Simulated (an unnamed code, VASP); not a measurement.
## One calculation of Se, two programs

```
Se
1.0
     3.33243    0.00000    0.00000
    -1.66622    2.88597    0.00000
     0.00000    0.00000    5.25319
Se
3
Direct
  0.66667 0.33333 0.72496
  0.66667 0.33333 0.27504
  0.00000 0.00000 0.00000
```

Alike in both runs: task relaxation of cell and atoms; functional PBE; k mesh 6 × 6 × 4; occupations gaussian, width 0.1 eV; no spin polarisation.

```csv
,VASP,unnamed code
version,VASP 6.6.1,unnamed code
potentials or method,"VASP PAW PBE potentials, release 64 (Se)","scalar-relativistic, plane waves, PAW"
plane-wave cutoff (eV),600,420
valence electrons in the cell,18,48
```

```csv
,VASP,unnamed code,unnamed code less VASP
"gap on the k mesh at the Fermi level, each at its own relaxed structure (eV)",none,none,-
relaxed volume (Å³/atom),25.67,25.55,-0.112
relaxed cell length with the largest relative difference (Å),3.831,3.823,-0.0080
energy change over the relaxation (meV/atom),-1226,-1216,+9.8
```

A gap of «none» marks a metal or a gap that the smearing closes. The two sets of potentials don't hold the same shells in valence.

Caveats: the k mesh is coarse (spacing up to 0.36 Å⁻¹), so the values aren't converged; the volume moved by over 15 % (VASP).

Time and hardware:

- unnamed code: 34 s of wall time on 1 thread of an Arm Neoverse V1, started by `dft run input.yaml --threads 1 --pin off --max-ram 2560MiB --backend cpu --events-out ev --progress --plain --runs-dir out`.

Each time is that of a single run on a host shared with other jobs, which can slow it. The unnamed code's time covers its whole relaxation, of 10 steps. The unnamed code was a development build.
